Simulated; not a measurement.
The elements of this relaxed trial crystal are hidden behind letters.

```
lattice vectors (Å)
   5.2014    0.0000    0.0000
   0.0000    5.2014    0.0000
   0.0000    0.0000    3.5514
fractional positions
X 0.0000 0.0000 0.0000
X 0.5000 0.5000 0.5000
Z 0.3068 0.3068 0.0000
Z 0.1932 0.8068 0.5000
Z 0.6932 0.6932 0.0000
Z 0.8068 0.1932 0.5000
```

Computed with DFT PBE, scalar-relativistic, plane waves, PAW. Settings of the last relaxation (6-atom cell): 420 eV, 6×6×6 k points, Gaussian smearing of 0.02 eV, no spin polarisation.

- Space group: P4_2/mnm (No. 136)
- Conventional cell: a = 5.201 Å, c = 3.551 Å
- Volume per atom: 16.01 Å³
- Density: 5.20 g/cm³
- Formation energy: −2.176 eV/atom
- Gap on the 6×6×6 mesh of the 6-atom cell: 2.92 eV

Energies are uncorrected and count from the elements' standard states at the same level.

**Question.** X is a d-block element of period 5 and Z is a p-block element of period 2. Which elements are they?

**Answer.** X = Cd, Z = F, so the formula is CdF2, here in the rutile type. Density times volume gives a mean mass of 5.20 × 16.01/1.6605 = 50.1 u per atom, and this set has 50.1 u. Among the elements that the hints allow, noble gases aside, only these give it. Cd has 6 F at 2.26–2.27 Å; around F lie 3 Cd at 2.26–2.27 Å.

Kohn–Sham gaps at this level usually fall short of measured ones. A later test with randomly moved atoms came back to the same energy, though modes that don't fit the test's cell weren't probed.

Timing: of two of the runs behind this (PBE cell relaxation; inputs of 6 atoms), the shorter took 31 s of wall time and the longer 80 s, on one thread of Intel Xeon at 2.5 GHz (Skylake/Cascade Lake). Launch command: `dft run input.yaml --threads 1 --pin off --max-ram 2560MiB --backend cpu --events-out ev --progress --plain --runs-dir out`. The hosts were shared with other jobs. The program was a development build.
